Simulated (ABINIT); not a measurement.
Crystal: BiPd.

```xyz
2
Lattice="0.0000 2.9079 2.9079 2.9079 0.0000 2.9079 2.9079 2.9079 0.0000" Properties=species:S:1:pos:R:3 pbc="T T T"
Bi    2.9079    2.9079    2.9079
Pd    0.0000    0.0000    0.0000
```

The cell was built by a generator and needn't be a form met in nature.

| Item | Value |
| --- | --- |
| Program | ABINIT 10.8.3 (patched build) |
| Task | relaxation of cell and atoms |
| Functional | PBE |
| Potentials or basis | JTH PAW PBE v2.0 |
| Cutoff | 626 eV |
| k mesh | 8 × 8 × 8 |
| Occupations | fermi-dirac, width 0.05 eV |
| Spin | no spin polarisation |

At the start: pressure -3.3 GPa; volume 24.59 Å³/atom.

**Question.** Where does the relaxation end?

**Answer.** Over 4 steps the energy falls by 11.9 meV/atom and the volume is 23.51 Å³/atom (-4.4 %); space group Fm-3m (No. 225, to 0.05 Å).

The path:
```
step  energy change (eV)  largest force (eV/Å)  pressure (GPa)  volume (Å³)
   1              0.0000                0.0000           -3.32        49.18
   2             -0.0093                0.0000           -2.66        48.68
   3             -0.0236                0.0000            0.34        46.80
   4             -0.0238                0.0000           -0.03        47.01
```

Final structure:
```cif
data_structure
_symmetry_space_group_name_H-M 'P 1'
_symmetry_Int_Tables_number 1
_cell_length_a 4.0511
_cell_length_b 4.0511
_cell_length_c 4.0511
_cell_angle_alpha 60.000
_cell_angle_beta 60.000
_cell_angle_gamma 60.000
_cell_volume 47.01
loop_
_atom_site_label
_atom_site_type_symbol
_atom_site_fract_x
_atom_site_fract_y
_atom_site_fract_z
_atom_site_occupancy
Bi1 Bi 0.50000 0.50000 0.50000 1
Pd1 Pd 0.00000 0.00000 0.00000 1
```

The PBE cell relaxation behind this (2 atoms in its input) took 5.3 min on one thread of Arm Neoverse V2. The command was `abinit run.abi > log 2>&1`. The host was shared, so the time is rough.
